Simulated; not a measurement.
Structures of ReSb: which is lowest?

Plane-wave DFT with scalar-relativistic PAW potentials, cutoff 420 eV, Γ-centred meshes chosen by cell and gap, Gaussian smearing with energies taken to zero width. Every cell was relaxed (cell and atoms) in a run of its own, within the symmetry of its start. Functional: PBE.

Relaxed structures (starts from databases or built by putting these elements on another compound's sites):
A. Pm-3m, 2 atoms in the computed cell, a = 3.278 Å; sites (symmetry × multiplicity) Re m-3m × 1, Sb m-3m × 1; start: built
B. P6_3/mmc, 4 atoms in the computed cell, a = 4.324 Å, c = 5.115 Å; sites (symmetry × multiplicity) Re -3m. × 2, Sb -6m2 × 2; start: built

Q: Rank them by energy. Could pressure change the order?

A:
```tsv
structure	group	E − E(lowest) (meV/atom)	V (Å³/atom)	gap on mesh (eV)
B	P6_3/mmc	0.0	20.71	0.00
A	Pm-3m	173	17.62	0.00
```

B is lowest, 173 meV/atom under A. A is denser by 3.10 Å³/atom, so pressure favours it: ΔE/ΔV, with ΔE in eV and 1 eV/Å³ = 160.2 GPa, gives about 9 GPa for equal enthalpy if both cells were rigid, a rough figure since the two compress differently. Other structures may lie lower than all of these, and vibrations aren't counted.

Spin-orbit coupling is left out, which matters for the bands of heavy elements.

Timing: of two timed runs behind this (PBE cell relaxation; inputs of 2 to 4 atoms), the shorter took 27 s of wall time and the longer 85 s, on one thread of Arm Neoverse V1. Launch command: `dft run input.yaml --threads 1 --pin off --max-ram 2560MiB --backend cpu --events-out ev --progress --plain --runs-dir out`. The hosts were shared with other jobs. The program was a development build.
